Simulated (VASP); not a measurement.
# TiSe (F-43m) in VASP: further runs, part 2 of 2

VASP 6.6.1.

## Step 5: Single point, PBEsol+U, collinear spin, ferromagnetic start

INCAR reads:

```
PREC = Accurate ; ENCUT = 520
EDIFF = 1E-7 ; ISMEAR = 0
SIGMA = 0.05 ; LREAL = F
LASPH = T ; NELM = 100
ALGO = Normal ; ISIF = 2
LWAVE = F ; LCHARG = F
ISPIN = 2 ; MAGMOM = 1 0
LORBIT = 11 ; NUPDOWN = 3
LMAXMIX = 4 ; LDAU = T
LDAUTYPE = 2 ; LDAUL = 2 -1
LDAUU = 2 0 ; LDAUJ = 0 0
LDAUPRINT = 1 ; GGA = PS
NBANDS = 20
```

KPOINTS reads:

```
regular mesh
0
Gamma
  5 5 5
```

POSCAR reads:

```
TiSe
1.0
    0.0000000000      3.1030036500      3.1030036500
    3.1030036500      0.0000000000      3.1030036500
    3.1030036500      3.1030036500      0.0000000000
Ti Se
1 1
Direct
    0.0000000000      0.0000000000      0.0000000000
    0.2500000000      0.2500000000      0.2500000000
```

Potentials or basis: VASP PAW PBE potentials, release 64 (Ti_sv, Se).

The run is started by

```bash
> cat potpaw_PBE.64/Ti_sv/POTCAR potpaw_PBE.64/Se/POTCAR > POTCAR
> mpirun -np 1 vasp_std > vasp.out
```

OUTCAR:

```text
PREC = Accurate
   ENCUT = 520
   EDIFF = 1E-7
   ISMEAR = 0
   LREAL = F
   LASPH = T
   NELM = 100
   ISIF = 2
   ISPIN = 2
   LORBIT = 11
   NUPDOWN = 3
   GGA = PS

 ion  position               nearest neighbor table
   1  0.000  0.000  0.000-   2 2.69   2 2.69   2 2.69   2 2.69
   2  0.250  0.250  0.250-   1 2.69   1 2.69   1 2.69   1 2.69

  LATTYP: Found a face centered cubic cell.
 ALAT       =     6.2060073000

  Lattice vectors:

[... 695 lines left out ...]
  in kB      -35.5003693    -35.5003693    -35.5003693     -0.0000000      0.0000000     -0.0000000
  external PRESSURE =     -35.5003693 kB  Pullay stress =       0.0000000 kB

 VOLUME and BASIS-vectors are now :
 -----------------------------------------------------------------------------
  energy-cutoff  :      520.00
  volume of cell :       59.76
      direct lattice vectors                 reciprocal lattice vectors
     0.000000000  3.103003650  3.103003650    -0.161134197  0.161134197  0.161134197
     3.103003650  0.000000000  3.103003650     0.161134197 -0.161134197  0.161134197
     3.103003650  3.103003650  0.000000000     0.161134197  0.161134197 -0.161134197

 POSITION                                       TOTAL-FORCE (eV/Angst)
 -----------------------------------------------------------------------------------
      0.00000      0.00000      0.00000         0.000000      0.000000      0.000000
      1.55150      1.55150      1.55150        -0.000000     -0.000000     -0.000000
 -----------------------------------------------------------------------------------
    total drift:                                0.000000      0.000000      0.000000

  FREE ENERGIE OF THE ION-ELECTRON SYSTEM (eV)
  ---------------------------------------------------
  free  energy   TOTEN  =       -10.2794864720 eV

  energy  without entropy=      -10.2699944484  energy(sigma->0) =      -10.27474046

 total charge

# of ion       s       p       d       tot
------------------------------------------
    1        2.127   6.028   2.039  10.194
    2        1.446   2.337   0.036   3.818
--------------------------------------------------
tot          3.573   8.365   2.074  14.012

 magnetization (x)

# of ion       s       p       d       tot
------------------------------------------
    1        0.024   0.026   1.841   1.892
    2       -0.002   0.191   0.033   0.221
--------------------------------------------------
tot          0.022   0.217   1.874   2.113
```

stdout:

```text
POSCAR found type information on POSCAR TiSe
 POSCAR found :  2 types and       2 ions
 scaLAPACK will be used
 -----------------------------------------------------------------------------
|                                                                             |
|                                                                             |
|     You enforced a specific xc type in the INCAR file but a different       |
|     I HOPE YOU KNOW WHAT YOU ARE DOING!                                     |
|                                                                             |
 -----------------------------------------------------------------------------

 LDA part: xc-table for (Slater+PW92), standard interpolation
 POSCAR, INCAR and KPOINTS ok, starting setup
 FFT: planning ... GRIDC
 FFT: planning ... GRID_SOFT
 FFT: planning ... GRID
 WAVECAR not read
 entering main loop
```

Run time: 26 s. Hardware: 1 thread of AMD EPYC 9R45 (Zen 5), shared host; peak memory 0.21 GiB.

What came out:

```
Free energy                                           : -10.2795 eV
Pressure                                              : -3.6 GPa
Net moment                                            : 3.00 μB per cell
Site moments                                          : Ti +1.89; Se +0.22 μB
Valence electrons inside the program's atomic spheres : Ti 10.19; Se 3.82
```

Eigenvalues of the final occupation matrices:
```tsv
site	spin	trace	eigenvalues
site 1 d	1	1.96	0.16 0.16 0.16 0.74 0.74
site 1 d	2	0.10	0.01 0.01 0.03 0.03 0.03
```

Caveat: the moment is held away from its start; the PAW data sets were made with another functional, which shifts forces and pressure a little; the total moment is fixed, so each spin has its own Fermi level. The state reached can hang on the start; a lower one may exist.

## Step 6: The reference run

An earlier run on the cell as given: functional PBE; potentials or basis VASP PAW PBE potentials, release 64 (Ti_sv, Se); cutoff 520 eV; k mesh 8 × 8 × 8; occupations fermi-dirac, width 0.05 eV; no spin polarisation.

- Pressure: -9.8 GPa
- Band gap on the k mesh: none (metal or under the smearing width)

## Step 7: Overview

| level | spin | U | fixed moment (μB) | k mesh | smearing | supercell matrix | gap on the mesh (eV) | pressure (GPa) | moment (μB) |
| --- | --- | --- | --- | --- | --- | --- | --- | --- | --- |
| PBEsol+U | collinear, ferromagnetic start | Ti d U = 2 eV | - | 5 × 5 × 5 | gaussian 0.05 eV | - | 0.20 | -4.4 | 2.00 |
| PBEsol+U | collinear, antiferromagnetic start | Ti d U = 2 eV | - | 5 × 5 × 5 | gaussian 0.05 eV | [1, 0, 0, 0, 1, 0, 0, 0, 2] | 0.49 | -4.2 | 0.00 |
| PBEsol+U | collinear, ferrimagnetic start | Ti d U = 2 eV | - | 5 × 5 × 5 | gaussian 0.05 eV | [0, 1, 1, 1, 0, 1, 1, 1, 0] | 0.49 | -4.2 | 0.00 |
| PBEsol+U | collinear, ferromagnetic start | Ti d U = 2 eV | 3 | 5 × 5 × 5 | gaussian 0.05 eV | - | - | -3.6 | 3.00 |
| PBE | off | - | - | 8 × 8 × 8 | fermi-dirac 0.05 eV | - | none | -9.8 | - |

Alike in all rows: task single point; potentials or basis VASP PAW PBE potentials, release 64 (Ti_sv, Se); cell as given; cutoff (eV) 520.

On the cell as given the gap runs from zero (PBE) to 0.49 eV (PBEsol+U); the meshes differ, which moves gaps too. The pressure there spans -9.8 GPa (PBE) to -3.6 GPa (PBEsol+U); a positive pressure means that this level wants a larger cell, a negative one a smaller.

Caveats: the PAW data sets were made with another functional, which shifts forces and pressure a little (some runs); an odd mesh through Γ misses points on the zone boundary, where band edges often lie (some runs); the moment is held away from its start (some runs); the total moment is fixed, so each spin has its own Fermi level (some runs).

Absolute energies hang on the potentials; compare differences alone.
